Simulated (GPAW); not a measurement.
# TiTe (F-43m) in GPAW: notebook

One crystal, TiTe, is run at these levels: PBE+U, LDA+U; tasks: single point.

All numbers are computed with GPAW 26.7.0; they aren't measurements. Logs are shortened: lines on timing, memory, paths and dates and some standing lists are left out, and cuts for length are marked. The log counts tension as positive stress, the text compression.

## (1) The crystal as given

The structure is cubic, space group F-43m (No. 216). The conventional cell has a = 6.621 Å, b = 6.621 Å, c = 6.621 Å, α = 90.00°, β = 90.00°, γ = 90.00°. Ti (site symmetry -43m) is surrounded by 4 Te at 2.87 Å. Around Te (site symmetry -43m) lie 4 Ti at 2.87 Å.

The cell comes from a database or a generator and needn't be the stable form of this composition.

## (2) Single point, PBE+U, collinear spin, ferromagnetic start

The input, run.py:

```python
from ase.dft.bandgap import bandgap
from ase.io import read, write
from ase.units import GPa
from gpaw import GPAW, PW

atoms = read('POSCAR')
atoms.set_initial_magnetic_moments([1.0, 0.0])

calc = GPAW(mode=PW(600),
            xc='PBE',
            kpts={'size': (5, 5, 5), 'gamma': True},
            occupations={'name': 'methfessel-paxton', 'order': 0, 'width': 0.05},
            setups={'Ti': ':d,6.0'},
            nbands=19,
            convergence={'density': 1e-05, 'energy': 1e-05},
            maxiter=150,
            txt='gpaw.txt')
atoms.calc = calc
energy = atoms.get_potential_energy()
forces = atoms.get_forces()
stress = atoms.get_stress()
calc.write('gs.gpw')
write('result.traj', atoms)
print(f'Energy: {energy:.6f} eV')
print('Forces (eV/A):')
print(forces.round(4))
print('Stress (GPa):', (stress / GPa).round(3))
print('Moments:', calc.get_magnetic_moments().round(3))
print('Fermi level:', round(calc.get_fermi_level(), 4), 'eV')
print(f'Gap: {bandgap(calc)[0]:.4f} eV, direct: {bandgap(calc, direct=True)[0]:.4f} eV')
```

The input, POSCAR:

```
TiTe
1.0
    0.0000000000      3.3105989600      3.3105989600
    3.3105989600      0.0000000000      3.3105989600
    3.3105989600      3.3105989600      0.0000000000
Ti Te
1 1
Direct
    0.0000000000      0.0000000000      0.0000000000
    0.2500000000      0.2500000000      0.2500000000
```

Potentials or basis: GPAW PAW data sets (gpaw-data 1.2.1), pw.

Run with:

```
$ OMP_NUM_THREADS=1 python run.py
```

gpaw.txt:

```text
__  _  _
 | _ |_)|_||  |
 |__||  | ||/\| - 26.7.0

Input parameters:
  mode=PW(ecut=600.0),
  convergence={'density': 1e-05, 'energy': 1e-05},
  kpts=MonkhorstPack(size=(5, 5, 5), gamma=True),
  maxiter=150,
  nbands=19,
  occupations=Occupations(name='methfessel-paxton', order=0, width=0.05),
  setups={'Ti': ':d,6.0'},
  xc=XC(name='PBE')

Diagonalizing LCAO Hamiltonian
Converting LCAO to pw mode

            Te

       Ti

Atoms  # Å, Bohr magnetons
|   | symbol |        x |        y |        z |    initial magnetic moments |
|---|--------|----------|----------|----------|-----------------------------|
| 0 |     Ti | 0.000000 | 0.000000 | 0.000000 | ( 0.0000,  0.0000,  1.0000) |
| 1 |     Te | 1.655299 | 1.655299 | 1.655299 | ( 0.0000,  0.0000,  0.0000) |

Unit cell  # Å
| periodic |        x |        y |        z |  lengths |    angles |
|----------|----------|----------|----------|----------|-----------|
|      yes | 0.000000 | 3.310599 | 3.310599 | 4.681894 | 60.000000 |
|      yes | 3.310599 | 0.000000 | 3.310599 | 4.681894 | 60.000000 |
|      yes | 3.310599 | 3.310599 | 0.000000 | 4.681894 | 60.000000 |

Number of symmetries: 24
Symmetry operations  # r_c * U_cc + t_c -> r_c
|    | kind |            matrix            |
|----|------|------------------------------|
|  0 |  E   |  1, 0, 0,  0, 1, 0,  0, 0, 1 |
|  1 |  σ   |  1, 0, 0,  0, 0, 1,  0, 1, 0 |
|  2 |  σ   |  1, 0,-1,  0, 1,-1,  0, 0,-1 |
|  3 |  C3  |  1, 0,-1,  0, 0,-1,  0, 1,-1 |
|  4 |  C3  |  1,-1, 0,  0,-1, 1,  0,-1, 0 |
|  5 |  σ   |  1,-1, 0,  0,-1, 0,  0,-1, 1 |
|  6 |  σ   |  0, 1, 0,  1, 0, 0,  0, 0, 1 |
|  7 |  C3  |  0, 1, 0,  0, 0, 1,  1, 0, 0 |
|  8 |  C2  |  0, 1,-1,  1, 0,-1,  0, 0,-1 |
|  9 |  S4  |  0, 1,-1,  0, 0,-1,  1, 0,-1 |
| 10 |  C3  |  0, 0, 1,  1, 0, 0,  0, 1, 0 |
| 11 |  σ   |  0, 0, 1,  0, 1, 0,  1, 0, 0 |
| 12 |  S4  |  0, 0,-1,  1, 0,-1,  0, 1,-1 |
| 13 |  C3  |  0, 0,-1,  0, 1,-1,  1, 0,-1 |
| 14 |  S4  |  0,-1, 1,  1,-1, 0,  0,-1, 0 |
| 15 |  C2  |  0,-1, 1,  0,-1, 0,  1,-1, 0 |
| 16 |  C3  |  0,-1, 0,  1,-1, 0,  0,-1, 1 |
| 17 |  S4  |  0,-1, 0,  0,-1, 1,  1,-1, 0 |
| 18 |  S4  | -1, 1, 0, -1, 0, 1, -1, 0, 0 |
| 19 |  C3  | -1, 1, 0, -1, 0, 0, -1, 0, 1 |
| 20 |  C3  | -1, 0, 1, -1, 1, 0, -1, 0, 0 |
| 21 |  S4  | -1, 0, 1, -1, 0, 0, -1, 1, 0 |
| 22 |  σ   | -1, 0, 0, -1, 1, 0, -1, 0, 1 |
| 23 |  C2  | -1, 0, 0, -1, 0, 1, -1, 1, 0 |

BZ-sampling:
  Number of BZ points: 125
  Number of IBZ points: 10

  Monkhorst-Pack size: [5, 5, 5]
  Monkhorst-Pack shift: [0, 0, 0]

K-points  # in reciprocal-cell coordinates
|   |                                coordinates |     weight |
|---|--------------------------------------------|------------|
| 0 | (  0.00000000,   0.00000000,   0.00000000) | 0.00800000 |
| 1 | (  0.20000000,   0.20000000,   0.00000000) | 0.04800000 |
| 2 | (  0.20000000,   0.20000000,   0.20000000) | 0.06400000 |
| 3 | (  0.40000000,   0.20000000,  -0.20000000) | 0.19200000 |
| 4 | (  0.40000000,   0.20000000,   0.20000000) | 0.09600000 |
| 5 | (  0.40000000,   0.40000000,  -0.40000000) | 0.19200000 |
| 6 | (  0.40000000,   0.40000000,  -0.20000000) | 0.09600000 |
| 7 | (  0.40000000,   0.40000000,   0.00000000) | 0.04800000 |
| 8 | (  0.40000000,   0.40000000,   0.20000000) | 0.19200000 |
| 9 | (  0.40000000,   0.40000000,   0.40000000) | 0.06400000 |

Plane wave coefficients: 2438
Cutoff: 600.0 eV

Spin-components: 2 (collinear spins)
Bands:           19
Projectors:      11
Spin-degeneracy: 1
Datatype:        complex128

Parallelization:
  kpt:    1
  domain: 1
  band:   1

Density:
  Valence electrons: 18.0
  Components: 2
  Grid points: [27 27 27]
  Charge: 0.0  # |e|

Potential:
  Grid points: [27 27 27]

species:
  Ti:
    name:    Titanium
    Z:       22.0
    valence: 12
    core:    10
    charge:  0.0  # [|e|]
    Hubbard: {U: 6.0,  # eV
              l: 2,
              scale: True}
    compensation charges:
      type: gauss
      rc: 0.38  # [Å]
      lmax: 2
    cutoffs:
      filter: 2.23  # [Å]
      core: 1.02  # [Å]
    projectors
    | kind |    occ | energy [eV] | rcut [Å] |
    |------|--------|-------------|----------|
    |   3s |  2.000 |     -62.623 |    1.270 |
    |   4s |  2.000 |      -4.466 |    1.270 |
    |   3p |  6.000 |     -38.862 |    1.058 |
    |   4p |  0.000 |      -1.466 |    1.058 |
    |   3d |  2.000 |      -4.258 |    1.058 |
    |    d |        |      22.953 |    1.058 |

    Using partial waves for Ti as LCAO basis

  Te:
    name:    Tellurium
    Z:       52.0
    valence: 6
    core:    46
    charge:  0.0  # [|e|]
    compensation charges:
      type: gauss
      rc: 0.36  # [Å]
      lmax: 2
    cutoffs:
      filter: 2.09  # [Å]
      core: 3.17  # [Å]
    projectors
    | kind |    occ | energy [eV] | rcut [Å] |
    |------|--------|-------------|----------|
    |   5s |  2.000 |     -15.089 |    1.180 |
    |   5p |  4.000 |      -5.955 |    1.196 |
    |    s |        |      12.123 |    1.180 |
    |    p |        |      21.256 |    1.196 |
    |    d |        |       0.000 |    1.238 |

    Using partial waves for Te as LCAO basis

Reference energy: -208014.697716  # eV

eigensolver:
  PPCG
  Converge bands: occupied
  niter=2

density mixing:
  MSR1-Mixer
  Pratt-step length: 0.05
  Maximum mixing coefficient: 0.75
  Old densities: 10
  SVD Regularization: 0.005
  Good broyden scale: 1.0
  Trust region scale: 1.0
  Backstep threshold: 4.0
  History deletion threshold: 6.0
  Fourier metric: weight=20.0, sigma=0.015

occupation numbers:
  Methfessel-Paxton:
    width: 0.0500  # eV
    order: 0

poisson solver:
  ecut: 4800.0  # eV

xc functional:
  name: PBE with 2 nearest neighbor stencil

convergence criteria:
- Maximum integral of absolute [dens]ity change: 1e-05 electrons / valence electron
- Maximum [total energy] change in last 3 cyles: 1e-05 eV / valence electron
- Maximum integral of absolute [eigenst]ate change: 4e-08 eV^2 / valence electron
maximum number of iterations: 150

SCF iterations
|iter     | |      energy | eigst |  dens |  magmom |
|---------|-|-------------|-------|-------|---------|
|iter:   1| |   -5.699948 | +0.21 |       |  +1.0016|
|iter:   2| |   -5.663218 | -2.20 | -0.96 |  +1.0388|
|iter:   3| |   -6.674309 | -0.89 | -0.96 |  +1.8846|
|iter:   4| |   -8.780066 | -0.94 | -1.12 |  +1.7560|
|iter:   5| |   -8.975796 | -1.85 | -1.44 |  +1.7997|
|iter:   6| |   -8.983110 | -2.94 | -1.70 |  +1.8814|
|iter:   7| |   -8.983320 | -3.01 | -1.98 |  +1.9752|
|iter:   8| |   -8.989204 | -3.63 | -2.32 |  +1.9976|
|iter:   9| |   -8.989238 | -5.39 | -3.06 |  +2.0004|
|iter:  10| |   -8.989242c| -6.34 | -3.54 |  +2.0001|
|iter:  11| |   -8.989242c| -7.58c| -4.19 |  +2.0000|
|iter:  12| |   -8.989242c| -7.70c| -4.65 |  +2.0000|
|iter:  13| |   -8.989242c| -8.37c| -5.50c|  +2.0000|

Converged in 13 steps
Energy contributions relative to reference atoms: (reference = -208014.697716)

Energy contributions:
  Kinetic:          30.321967
  Coulomb:         -25.280589
  Zero:             -0.068935
  External:          0.000000
  Xc:              -13.961685
  Entropy:           0.000000
  Spinorbit:         0.000000
  ----------------------------
  Free energy:      -8.989242
  Extrapolated:     -8.989242

dipole moment: (-24.685703, -24.685703, -24.685703)  # |e|*Ang

Total magnetic moment: (0.000000, 0.000000, 1.999998)

Local magnetic moments
|        x |        y |         z |
|----------|----------|-----------|
| 0.000000 | 0.000000 |  1.634344 |  # Ti   0
| 0.000000 | 0.000000 | -0.022507 |  # Te   1

Fermi level: 3.746
Eigenvalues  # (at kpt = [0.000, 0.000, 0.000])
| band index |      eig [eV] | occ [0-1] |      eig [eV] | occ [0-1] |
|------------|---------------|-----------|---------------|-----------|
|          0 |       -53.131 |     1.000 |       -51.389 |     1.000 |
|          1 |       -29.486 |     1.000 |       -27.759 |     1.000 |
|          2 |       -29.486 |     1.000 |       -27.759 |     1.000 |
|          3 |       -29.486 |     1.000 |       -27.759 |     1.000 |
|          4 |        -7.281 |     1.000 |        -7.256 |     1.000 |
|          5 |         0.418 |     1.000 |         2.115 |     1.000 |
[... 9 lines left out ...]
|         15 |         9.282 |     0.000 |        10.026 |     0.000 |
|         16 |         9.282 |     0.000 |        10.026 |     0.000 |
|        ... |               |           |               |           |
|         18 |        12.649 |     0.000 |        14.058 |     0.000 |

Gap: 2.885 eV
Transition (v -> c):
  (s=0, k=4, n=9, [0.40, 0.20, 0.20]) -> (s=0, k=7, n=10, [0.40, 0.40, 0.00])
Direct/indirect transitions are different
Direct gap: 3.139 eV
Transition at: (s=1->0, k=0, n=7, [0.00, 0.00, 0.00])

Forces  # eV/Ang
|       x |        y |       z |
|---------|----------|---------|
| 0.00000 |  0.00000 | 0.00000 |  # Ti   0
| 0.00000 | -0.00000 | 0.00000 |  # Te   1

Stress tensor  # eV/Ang^3
|         x |         y |         z |
|-----------|-----------|-----------|
| -0.019032 | -0.000000 | -0.000000 |
| -0.000000 | -0.019032 |  0.000000 |
| -0.000000 |  0.000000 | -0.019032 |

# Writing to gs.gpw (mode='')
```

Wall time 21 s (1 thread of Arm Neoverse V2, shared host); peak memory 0.19 GiB.

Results:

```yaml
Free_energy: -8.9892 eV
Pressure: 3.0 GPa
Band_gap_on_the_k_mesh: 2.88 eV, indirect (least direct gap 3.14 eV)
Net_moment: 2.00 μB per cell
Site_moments: Ti +1.63; Te -0.02 μB
```

Caveat: spin-orbit coupling is left out, which moves the levels of the heavy elements; an odd mesh through Γ misses points on the zone boundary, where band edges often lie; the U is typed as a test and isn't derived for this compound. The state reached can hang on the start; a lower one may exist.

[end of part 1 of 2]
